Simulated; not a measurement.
Cu Kα1 powder pattern (kinematic, no thermal factors).
```tsv
2θ (°)	relative intensity
20.40	19
26.07	100
35.72	6
38.65	5
39.39	2
41.48	4
44.76	4
49.03	16
53.64	3
54.15	1
58.53	10
62.60	1
66.12	6
66.58	8
66.63	4
71.81	2
73.78	3
75.67	2
77.91	4
79.24	3
79.34	3
81.61	3
88.36	3
```

The pattern is computed from a structure relaxed with DFT PBE, scalar-relativistic, plane waves, PAW. No spin polarisation. Its elements are O, Si.

**Question.** Give the structure.

**Answer.** SiO2.
Space group P3_121 (No. 152). a = 5.023 Å, b = 5.023 Å, c = 5.511 Å, α = 90.00°, β = 90.00°, γ = 120.00°
```
atom  site  symmetry       x       y       z
  Si    3b       .2. 0.0000  0.4770  0.1667
   O    6c         1  0.8407  0.5856  0.3716
```

A pattern alone doesn't exclude other cells with like lines; this is the one computed.

The cell was reached from a generator's guess, though it ends in a space group that the Crystallography Open Database lists for this formula.

Wall times with 9 atoms in the input, where recorded: PBE cell relaxation, 94 s; PBE single point, 3.4 min. They ran on one thread of Intel Xeon Platinum 8223CL (Skylake/Cascade Lake). This isn't a like-for-like benchmark. The hosts were shared, so the times are rough. The program was a development build.
